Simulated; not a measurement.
Computed with DFT PBE, scalar-relativistic, plane waves, PAW. Cutoff 420 eV, Γ-centred meshes of about 0.25 Å⁻¹ or finer for metals and 0.3 Å⁻¹ for insulators (2π included), Gaussian smearing. No spin polarisation.

Temperature and zero-point effects are left out.

Compare these two cells of Ga₃BiO₄, each relaxed at this level.

A.

```xyz
8
Lattice="3.5903 0.0000 0.0000 0.0000 3.5903 0.0000 0.0000 0.0000 9.2148" Properties=species:S:1:pos:R:3 pbc="T T T"
Ga    0.0000    0.0000    7.2516
Ga    0.0000    0.0000    1.9632
Ga    1.7951    1.7951    0.0000
Bi    1.7951    1.7951    4.6074
O     0.0000    1.7951    7.9574
O     1.7951    0.0000    1.2574
O     0.0000    1.7951    1.2574
O     1.7951    0.0000    7.9574
```

B.

```xyz
8
Lattice="-3.4001 3.4001 2.7354 3.4001 -3.4001 2.7354 3.4001 3.4001 -2.7354" Properties=species:S:1:pos:R:3 pbc="T T T"
Ga    0.0000    3.4001    0.0000
Ga    3.4001    0.0000    0.0000
Ga    0.0000    0.0000    2.7354
Bi    0.0000    0.0000    0.0000
O     0.9530    4.3531    1.3677
O    -0.9530    2.4471    1.3677
O     4.3531   -0.9530    1.3677
O     2.4471    0.9530    1.3677
```

Question: Which form is favoured at zero pressure, and by what margin per atom?

Answer: A is lower, by 50 meV/atom. A has space group P4/mmm (No. 123), 14.8 Å³/atom and no gap on its mesh; B has space group I422 (No. 97), 15.8 Å³/atom and no gap. Counting O atoms around Bi and Ga (those within 1.25 times the shortest such distance or 1.15 times the sum of covalent radii; the shortest distance is added where it is long for a bond; a slash parts the counts of unlike sites), A has Ga 4/8, Bi 8 from 3.8 Å and B has Ga 4/8 from 3.0 Å, Bi 8 from 3.0 Å. In A, Ga on a site of symmetry 4mm has 4 O at 1.93 Å, 4 Ga at 3.21 Å, 4 Ga at 3.59 Å and 4 Bi at 3.67 Å; Bi has 4 Bi at 3.59 Å, 8 Ga at 3.67 Å and 8 O at 3.80 Å; O has 2 Ga at 1.93 Å, 2 Ga at 2.19 Å, 5 O at 2.51–2.54 Å, 8 O at 3.57–3.59 Å, 2 Ga at 3.69 Å and 2 Bi at 3.80 Å; 1 more site not described. In B, Ga on a site of symmetry 222 is surrounded by 4 O at 1.92 Å, 2 Ga at 2.74 Å, 2 Bi at 3.40 Å and 2 Ga at 3.40 Å; Bi has 2 Ga at 2.74 Å, 8 O at 2.96 Å and 4 Ga at 3.40 Å; O is surrounded by 2 Ga at 1.92 Å, 1 O at 2.70 Å, 2 Bi at 2.96 Å and 2 Ga at 2.96 Å; 1 more site not described. Both come from trial cells of a structure search, whose lowest cell (C222, 15.5 Å³/atom) lies 288 meV/atom below the lower of the two.

No dispersion correction is applied, so the spacing and binding between layers, chains or molecules are poorly described (P4/mmm), and this can change margins and order among such cells. Spin–orbit coupling, which can matter for Bi, is left out. Cells relaxed within their symmetry can be saddle points. Some types were kept out of the candidates beforehand, so the set may lack a known form.

Run times: 3 of the runs behind this (PBE cell relaxation; inputs of 8 atoms) took 2.7 to 9.8 min of wall time each, on one thread of Intel Xeon Platinum 8375C (Ice Lake). Launch command: `dft run input.yaml --threads 1 --pin off --max-ram 2560MiB --backend cpu --events-out ev --progress --plain --runs-dir out`. The hosts were shared, so the times are rough. The program was a development build.
